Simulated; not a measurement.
GdCu2Si2: Zr on a Cu site

All numbers are calculated (PBEsol, collinear spin, no spin-orbit coupling; PAW set soft_2, 420 eV, k-mesh 4×4×2 shifted by half a step), not measured.

The relaxed host crystal (no gap at this level of theory):

```xyz
5
Lattice="-1.9783 1.9783 4.9246 1.9783 -1.9783 4.9246 1.9783 1.9783 -4.9246" Properties=species:S:1:pos:R:3 pbc="T T T"
Gd    0.0000    0.0000    0.0000
Cu    0.0000    1.9783    2.4623
Cu    1.9783    0.0000    2.4623
Si    0.0000    0.0000    3.7498
Si    0.0000    0.0000    6.0993
```

Supercell of 20 atoms, rows of the matrix [[-1,-1,-2],[-1,1,0],[1,1,0]] times the cell vectors; Zr on a Cu site at (0.750, 0.250, 0.500) in fractions of the cell above. Atoms are relaxed at the host's cell, from a start shaken by 0.03 Å near the defect. The cell loses 1 of its 8 Cu, so this is a heavily doped crystal.

**Question.** How does the lattice relax around the defect?

**Answer.** Distances from the Zr atom (Å), by shell of the perfect crystal:

```
shell  perfect crystal  relaxed, charge 0
 4 Si             2.36               2.51
```

```
charge  moment of the cell (μB)  moment on Zr (μB)  gap of the cell on the mesh (eV)
     0                    28.27               0.04                              0.00
```

Formation energy of the neutral defect: 1.46 eV, taking atoms from and to the elements' standard states (no corrections for gases), so it belongs to those chemical potentials alone.

Relaxed cell at charge 0:

```
GdCu2Si2 Zr_Cu charge 0
1.0
    -3.9566   -3.9566    0.0000
     3.9566   -3.9566    0.0000
     0.0000    0.0000    9.8492
Gd Zr Cu Si
4 1 7 8
Direct
  0.4991 0.4983 0.9896
  0.4991 0.0004 0.5098
  0.0012 0.0004 0.9896
  0.0012 0.4983 0.5098
  0.2501 0.2493 0.2497
  0.2501 0.7494 0.7497
  0.7501 0.7494 0.2497
  0.7501 0.2494 0.7497
  0.2502 0.7494 0.2497
  0.2502 0.2493 0.7497
  0.7502 0.2494 0.2497
  0.7502 0.7493 0.7497
  0.9984 0.5011 0.8736
  0.9866 0.9857 0.3917
  0.5019 0.9976 0.8736
  0.5137 0.5129 0.3917
  0.9866 0.5130 0.1078
  0.9984 0.9976 0.6259
  0.5137 0.9858 0.1077
  0.5019 0.5011 0.6259
```

Caveats: Gd without a U keeps its half-filled shell, but its 4f levels lie too near the Fermi level; open f or d shells may hold a state above the lowest; small supercell, so energies and levels can be off by tenths of an eV; one random start near the defect, so other minima are possible.

Wall time of the runs, where recorded: PBEsol single point (20 atoms), 7.8 s; PBEsol cell relaxation (2 runs, 5 atoms), 22 to 35 s each; PBEsol relaxation (20 atoms), 4.2 min. They ran on 8 threads of Arm Neoverse V2. Launch command: `dft run input.yaml --threads 8 --pin off --max-ram 14336MiB --backend cpu --events-out ev --progress --plain --runs-dir out`. This isn't a like-for-like benchmark. The machines were shared, and the program was a development build.
